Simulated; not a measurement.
## Structures of SrPtS$_{6}$: which is lowest?

Plane-wave DFT with scalar-relativistic PAW potentials, cutoff 420 eV, Γ-centred meshes chosen by cell and gap, Gaussian smearing with energies taken to zero width. Every cell was relaxed (cell and atoms) in a run of its own, within the symmetry of its start. Functional: PBE.

Relaxed structures (starts from databases or built by putting these elements on another compound's sites):
A. Fm-3m, 8 atoms in the computed cell, a = 10.428 Å; sites (symmetry × multiplicity) Sr m-3m × 4, Pt m-3m × 4, S 4m.m × 24; start: built
B. R-3m, 8 atoms in the computed cell, a = 7.902 Å, c = 9.429 Å; sites (symmetry × multiplicity) Sr -3m × 3, Pt -3m × 3, S .m × 18; start: built

Task: Rank them by energy. Could pressure change the order?

Result:
| structure | group | E − E(lowest) (meV/atom) | V (Å³/atom) | gap on mesh (eV) |
| --- | --- | --- | --- | --- |
| B | R-3m | 0.0 | 21.24 | 0.00 |
| A | Fm-3m | 548 | 35.44 | 0.04 |

B is lowest, 548 meV/atom under A. The lowest is also the densest of these, so pressure wouldn't bring one of the others in at first order. Other structures may lie lower than all of these, and vibrations aren't counted.

Spin-orbit coupling is left out, which matters for the bands of heavy elements.

Cost: of two timed runs behind this (PBE cell relaxation; inputs of 8 atoms), the shorter needed 31 s of wall time and the longer 44 s, on one thread of Arm Neoverse V2. Launch command: `dft run input.yaml --threads 1 --pin off --max-ram 2560MiB --backend cpu --events-out ev --progress --plain --runs-dir out`. The hosts were shared, so the times are rough. The program was a development build.
